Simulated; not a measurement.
What does the program print for the nuclei with this input?

The cell is an entry of the Crystallography Open Database (COD) whose atoms were relaxed with PBE, the cell held.

```yaml
crystal:
  lattice:
    - [2.7435, 1.5839604635, 4.8366666667]
    - [-2.7435, 1.5839604635, 4.8366666667]
    - [0.0, -3.167920927, 4.8366666667]
  atoms:
    - { symbol: In, position: [0.357917628, 0.357917628, 0.357917628] }
    - { symbol: In, position: [0.142082372, 0.142082372, 0.142082372] }
    - { symbol: In, position: [0.642082372, 0.642082372, 0.642082372] }
    - { symbol: In, position: [0.857917628, 0.857917628, 0.857917628] }
    - { symbol: O, position: [0.5459193591, 0.9540806409, 0.25] }
    - { symbol: O, position: [0.25, 0.5459193591, 0.9540806409] }
    - { symbol: O, position: [0.9540806409, 0.25, 0.5459193591] }
    - { symbol: O, position: [0.4540806409, 0.0459193591, 0.75] }
    - { symbol: O, position: [0.75, 0.4540806409, 0.0459193591] }
    - { symbol: O, position: [0.0459193591, 0.75, 0.4540806409] }
kpoints:
  mp_grid: { grid: [7, 7, 7] }
scf:
  occupations: { method: fermi_dirac, width: 0.02 }
hamiltonian:
  xc: lda
  pseudopotentials: { kind: paw }
output:
  forces: true
  stress: true
  populations: true
  efg:
    quadrupole_moments_barn: { In: 0.772, O: -0.02558 }
    contact_densities: true
  write_density: true
  write_potential: true
  elf: true
  volumetric_format: npy
```

```sh
dft run input.yaml --threads 4 --pin off --max-ram 8192MiB --backend cpu --events-out ev --progress --plain --runs-dir out
```

Of the output, the block on the nuclei alone is shown; the set-up, the SCF iterations, energies, forces and stress are cut. One atom of each set with nearly equal values is shown.

```
--- PAW observables at the nuclei: V_zz in 10²¹ V/m², potentials from the cell's mean, atoms counted from 1 ---
  atom   1  In V_zz =    +4.805264   η = 0.0000   by run symmetry: allowed   C_q = +89.6993 MHz
            electrostatic potential = -7941.189251 V   contact ρ = 1128382.653446 e/Å³
  atom   5  O  V_zz =    -4.385540   η = 0.5597   by run symmetry: allowed   C_q = +2.7126 MHz
            electrostatic potential = -627.109751 V   contact ρ = 2125.868881 e/Å³
```

The run took 6.6 s of wall time (24 s of CPU time) and 0.65 GiB at its peak, on 4 threads of Arm Neoverse V2 (aarch64; 8 cores open to the job, memory cap 8.0 GiB, no GPU), a shared host with a load of 0.7 a core.

Without spin–orbit coupling (the program notes it for In) the gradients can shift by some per cent, and by up to a factor of two, as the program warns.
